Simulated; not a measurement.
LaMg, DFT, PBEsol, all-electron LAPW, scalar-relativistic, on 1 thread of Arm Neoverse V2 (shared host).

Command: `dft run input.yaml --threads 1 --pin off --max-ram 2048MiB --backend cpu --events-out ev --progress --plain --runs-dir out`

```yaml
crystal:
  lattice:
    - [3.9083178915, 0.0, 0.0]
    - [0.0, 3.9083178915, 0.0]
    - [0.0, 0.0, 3.9083178915]
  atoms:
    - { symbol: La, position: [0.5, 0.5, 0.5] }
    - { symbol: Mg, position: [0.0, 0.0, 0.0] }
kpoints:
  mp_grid: { grid: [11, 11, 11] }
  band_path:
    path:
      - [0.0, 0.0, 0.0]
      - [0.0, 0.5, 0.0]
      - [0.5, 0.5, 0.0]
      - [0.0, 0.0, 0.0]
      - [0.5, 0.5, 0.5]
      - [0.0, 0.5, 0.0]
      - [0.5, 0.5, 0.5]
      - [0.5, 0.5, 0.0]
    npoints: 14
scf:
  occupations: { method: fermi_dirac, width: 0.05 }
hamiltonian:
  xc: pbesol
  pseudopotentials: { kind: all_electron, lapw: { basis_error: 0.0005 } }
output:
  forces: true
  stress: true
  eigenvalues: true
  populations: true
  dos: { projected: true, de: 0.2, e_range: [-14, 8] }
```

(1) How large is the problem that the program sets up?

(2) About how long does it take?

Results:

(1) 56 irreducible k-points, 203 plane waves at Γ, 23 bands.

(2) 12 s of wall time for 9 SCF iterations. Times on shared machines scatter by tens of per cent.
